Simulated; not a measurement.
Molecular dynamics on a 2×2×1 supercell (16 atoms) of AlGaN₂ (ordering on wurtzite), relaxed with r2SCAN. Forces come from r2SCAN: a Langevin thermostat at fixed volume, 1700 K, steps of 1 fs. Spin polarisation is off, nuclei are classical, and the run is far too short for thermal averages. The structure comes from a prototype and may be hypothetical.

```yaml
crystal:
  lattice:
    - [6.2868504529, 0.0, 0.0]
    - [-3.1434252264, 5.444572202, 0.0]
    - [0.0, 0.0, 5.0929780183]
  atoms:
    - { symbol: Al, position: [0.1666666667, 0.3333333333, -0.0027286698] }
    - { symbol: Ga, position: [0.3333333333, 0.1666666667, 0.4992736221] }
    - { symbol: "N", position: [0.1666666667, 0.3333333333, 0.3690348426] }
    - { symbol: "N", position: [0.3333333333, 0.1666666667, 0.8844202052] }
    - { symbol: Al, position: [0.1666666667, 0.8333333333, -0.0027286698] }
    - { symbol: Ga, position: [0.3333333333, 0.6666666667, 0.4992736221] }
    - { symbol: "N", position: [0.1666666667, 0.8333333333, 0.3690348426] }
    - { symbol: "N", position: [0.3333333333, 0.6666666667, 0.8844202052] }
    - { symbol: Al, position: [0.6666666667, 0.3333333333, -0.0027286698] }
    - { symbol: Ga, position: [0.8333333333, 0.1666666667, 0.4992736221] }
    - { symbol: "N", position: [0.6666666667, 0.3333333333, 0.3690348426] }
    - { symbol: "N", position: [0.8333333333, 0.1666666667, 0.8844202052] }
    - { symbol: Al, position: [0.6666666667, 0.8333333333, -0.0027286698] }
    - { symbol: Ga, position: [0.8333333333, 0.6666666667, 0.4992736221] }
    - { symbol: "N", position: [0.6666666667, 0.8333333333, 0.3690348426] }
    - { symbol: "N", position: [0.8333333333, 0.6666666667, 0.8844202052] }
kpoints:
  mp_grid: { grid: [3, 3, 4] }
hamiltonian:
  xc: r2scan
scf:
  occupations: { method: fermi_dirac, width: 0.146 }
md:
  ensemble: nvt_langevin
  temperature: 1700
  timestep: 1.0
  n_steps: 40
  initial_velocities: maxwell_boltzmann
  seed: 5659
```

Run as `dft run input.yaml --threads 4 --pin off --max-ram 3686MiB --backend cpu --events-out ev --progress --plain --runs-dir out`. It ended after 7.6 min on 4 threads of Arm Neoverse N1 (shared host); peak host memory 1.3 GiB.

| step | t (fs) | T (K) | free energy F from step 0 (meV/atom) | kinetic energy (meV/atom) | largest force (eV/Å) |
| --- | --- | --- | --- | --- | --- |
| 0 | 0 | 1594 | 0.0 | 206.0 | 0.00 |
| 1 | 1 | 1692 | 2.1 | 218.8 | 0.55 |
| 2 | 2 | 1655 | 8.5 | 213.9 | 1.17 |
| 3 | 3 | 1569 | 19.0 | 202.8 | 1.88 |
| 4 | 4 | 1571 | 33.7 | 203.1 | 2.71 |
| 5 | 5 | 1340 | 51.8 | 173.2 | 3.56 |
| 6 | 6 | 1282 | 71.9 | 165.7 | 4.35 |
| 7 | 7 | 1130 | 93.1 | 146.1 | 5.11 |
| 8 | 8 | 989 | 113.4 | 127.9 | 5.76 |
| 9 | 9 | 897 | 132.1 | 115.9 | 6.25 |
| 10 | 10 | 696 | 148.2 | 89.9 | 6.54 |
| 11 | 11 | 621 | 160.0 | 80.3 | 6.60 |
| 12 | 12 | 631 | 166.6 | 81.5 | 6.41 |
| 13 | 13 | 591 | 168.1 | 76.4 | 6.00 |
| 14 | 14 | 567 | 165.1 | 73.2 | 5.43 |
| 15 | 15 | 587 | 159.1 | 75.9 | 4.80 |
| 16 | 16 | 682 | 152.0 | 88.2 | 4.14 |
| 17 | 17 | 787 | 144.8 | 101.7 | 3.84 |
| 18 | 18 | 858 | 137.3 | 110.9 | 3.74 |
| 19 | 19 | 875 | 130.3 | 113.0 | 3.57 |
| 20 | 20 | 959 | 124.6 | 124.0 | 3.38 |
| 21 | 21 | 959 | 120.5 | 124.0 | 3.29 |
| 22 | 22 | 946 | 117.2 | 122.3 | 3.33 |
| 23 | 23 | 1032 | 114.4 | 133.4 | 3.35 |
| 24 | 24 | 945 | 112.7 | 122.2 | 3.35 |
| 25 | 25 | 911 | 112.2 | 117.8 | 3.34 |

The temperature starts at 1594 K, is lowest at step 14 (567 K, 14 fs) and ends at 911 K. The thermostat hasn't had time to restore it. The atoms start on their lattice sites with kinetic energy alone, so much of it first passes into potential energy. By the last step the atoms have moved 0.13 Å in the root mean square, the drift of the whole cell taken out, 0.23 Å at most. The job's limit cut the run after 25 of 40 steps.

Positions (Å) and forces (eV/Å) at step 25:
```
Al   0.163   1.932   0.078    -2.281  -1.157  -2.147
Ga   1.617   0.967   2.646     1.224  -0.444  -2.001
N    0.079   1.740   1.844    -0.472   0.595   0.944
N    1.525   0.933   4.503     0.540  -1.192   0.446
Al  -1.580   4.425  -0.117     0.048   1.787   1.839
Ga  -0.090   3.546   2.485     1.203   0.808   0.221
N   -1.588   4.559   1.900     0.877   0.596  -0.935
N    0.016   3.619   4.438    -0.067   0.506   0.291
Al   3.057   1.815  -0.010     1.237   0.579  -0.542
Ga   4.797   0.832   2.385    -1.864   0.127   0.974
N    3.200   1.887   1.807    -0.260  -0.887   1.456
N    4.585   1.004   4.361     1.700  -0.721   0.852
Al   1.522   4.669  -0.103     0.638  -0.811   0.384
Ga   3.222   3.692   2.614    -1.690  -1.322  -1.373
N    1.547   4.399   1.816     0.124   1.228   0.005
N    3.129   3.641   4.518    -0.958   0.311  -0.414
```
